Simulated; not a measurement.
## How an unstable Na2Ti structure lowers its energy

Method: DFT PBE, scalar-relativistic, plane waves, PAW. All cells share a 420 eV cutoff and Γ-centred k meshes spaced at most 0.3 Å⁻¹ (0.19 for metals, 2π included).

The start was the cubic Laves (C15) type (Fd-3m, No. 227), relaxed within its symmetry. A cell of 6 atoms (1 times the primitive one) was then disturbed at random, relaxed without symmetry and relaxed once more on a fine mesh. For metals, differences of a few meV/atom aren't resolved.

Before:

Space group Fd-3m:1 (No. 227). a = 8.391 Å, b = 8.391 Å, c = 8.391 Å, α = 90.00°, β = 90.00°, γ = 90.00°
```json
{"atom": "Na", "site": "16c", "symmetry": ".-3m", "x": "0.1250", "y": "0.1250", "z": "0.1250"}
{"atom": "Ti", "site": "8b", "symmetry": "-43m", "x": "0.0000", "y": "0.0000", "z": "0.5000"}
```

After:

```cif
data_structure
_symmetry_space_group_name_H-M 'C2/m'
_symmetry_Int_Tables_number 12
_cell_length_a 11.1485
_cell_length_b 6.7515
_cell_length_c 4.7969
_cell_angle_alpha 90.000
_cell_angle_beta 114.016
_cell_angle_gamma 90.000
_cell_volume 329.81
loop_
_atom_site_label
_atom_site_type_symbol
_atom_site_symmetry_multiplicity
_atom_site_Wyckoff_symbol
_atom_site_fract_x
_atom_site_fract_y
_atom_site_fract_z
_atom_site_occupancy
Na1 Na 4 i 0.89499 0.00000 0.14007 1
Na2 Na 4 f 0.25000 0.75000 0.50000 1
Ti1 Ti 4 i 0.47646 0.00000 0.18354 1
```

Q: Is this a distortion of the same structure or a reconstruction, and what lowers the energy?

A: A reconstruction, from Fd-3m (No. 227) to C2/m (No. 12). Each Na has on average 4.5 Ti contacts in place of 6, longer on average (3.48 → 3.58 Å); each Ti has on average 1 Ti contacts in place of 4, shorter on average (3.63 → 2.03 Å).

Q: What does it gain?

A: 316 meV/atom, with the volume going from 24.62 to 27.48 Å³/atom. Against the elements the energy goes from 0.94 to 0.62 eV/atom, so the compound stays hypothetical.

Cost: 4 runs of about 10 core-minutes in all, on Intel Xeon 6975P-C (Granite Rapids) (shared hosts).